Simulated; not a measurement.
**SnGeTe2: the band gap up the ladder of functionals**

An exercise on one series of results from a longer session: the logs are not shown, and one member is left open.

The runs shown are made with an electronic-structure code. PAW datasets, plane waves. Values at 0 K without nuclear motion; spin polarisation is off, and the phase may be a hypothetical one.

**The system as given**

The cell was relaxed beforehand with r2SCAN.

Space group Pm (No. 6), monoclinic; conventional cell a = 4.556 Å, b = 4.327 Å, c = 6.303 Å, β = 93.2°, 31.02 Å³ an atom. Around Sn lie 6 Te at 3.03–3.28 Å; around Te lie 2 Ge at 2.84 Å and 2 Sn at 3.04–3.28 Å; around Ge lie 3 Te at 2.82–2.84 Å; around Te lie 1 Ge at 2.82 Å and 4 Sn at 3.03–3.27 Å.

The structure in full:

```
Sn Te Ge
1.0
     4.55580    0.00000    0.02972
     0.00000    4.32739    0.00000
    -0.39067    0.00000    6.29128
Sn Te Ge
1 2 1
Direct
  0.00598 0.00000 0.99698
  0.06653 0.00000 0.48023
  0.54096 0.50000 0.96430
  0.47053 0.50000 0.51650
```

Set-up of the first run:

The input, input.yaml:

```yaml
crystal:
  lattice:
    - [4.5558041778, 0.0, 0.0297181533]
    - [0.0, 4.3273880969, 0.0]
    - [-0.3906742405, 0.0, 6.2912821608]
  atoms:
    - { symbol: Sn, position: [1.0059830894, 0.0, -0.0030249542] }
    - { symbol: Te, position: [0.0665286046, 0.0, 0.4802315492] }
    - { symbol: Ge, position: [0.4705327551, 0.5, 0.5164964373] }
    - { symbol: Te, position: [0.5409555509, 0.5, 0.9642969676] }
kpoints:
  mp_grid: { grid: [6, 6, 4] }
  band_path:
    path:
      - [0.0, 0.0, 0.0]
      - [-1.347970378974e-34, 0.5, 1.276826470557e-18]
      - [-3.959832293541e-19, 0.5, 0.5]
      - [-3.959832293541e-19, -1.149302134703e-34, 0.5]
      - [0.0, 0.0, 0.0]
      - [-0.5, -1.770318672959e-18, 0.5]
      - [-0.5, 0.5, 0.5]
      - [-1.347970378974e-34, 0.5, 1.276826470557e-18]
      - [-0.5, 0.5, -1.569829878598e-17]
      - [-0.5, -1.770318672959e-18, -1.569829878598e-17]
      - [0.0, 0.0, 0.0]
    npoints: 10
hamiltonian:
  xc: pbe
scf:
  occupations: { method: fermi_dirac, width: 0.02 }
  n_extra_bands: 5
output:
  forces: true
  stress: true
  eigenvalues: true
```

Run with:

```bash
$ dft run input.yaml --threads 2 --pin off --max-ram 29491MiB --backend cpu --events-out ev --progress --plain --runs-dir out
```

Steps of the session up to this table: PBE band path; r2SCAN at the same geometry; Single point with HSE06; PBE+SOC.

One table of the session follows, with a row left open; its other results are not shown here.

```
  level  gap (eV)
    PBE      0.14
 r2SCAN         ?
  HSE06      0.33
PBE+SOC      0.11
```

Q: Estimate the row for r2SCAN from the others.

As computed: gap (eV): 0.21. In the column «gap (eV)» it lies between PBE (0.14) and HSE06 (0.33).

Meshes: PBE 6×6×4, r2SCAN 6×6×4, HSE06 4×4×4, PBE+SOC 6×6×4

In words: PBE+SOC gives the least gap, 0.11 eV, and HSE06 the largest, 0.33 eV. PBE reaches 42 % of the HSE06 value, and r2SCAN 66 %.

Limits of these values: Warnings in the runs' records: stress scf threshold loose, stress exchange threshold loose.

Time and hardware: 4 timed runs behind this (inputs of 4 atoms) took 16 to 96 s of wall time each, on 2 threads of AMD EPYC 7R13 (Zen 3), plus one NVIDIA H100 GPU for 2 of the runs. Of these: PBE band structure, 16 s on 2 threads; r2SCAN single point, 24 s on 2 threads; HSE06 single point, 96 s on one NVIDIA H100 GPU, with 2 threads. The times give a sense of scale, and aren't a controlled comparison. The hosts were shared with other jobs. The program was a development build.
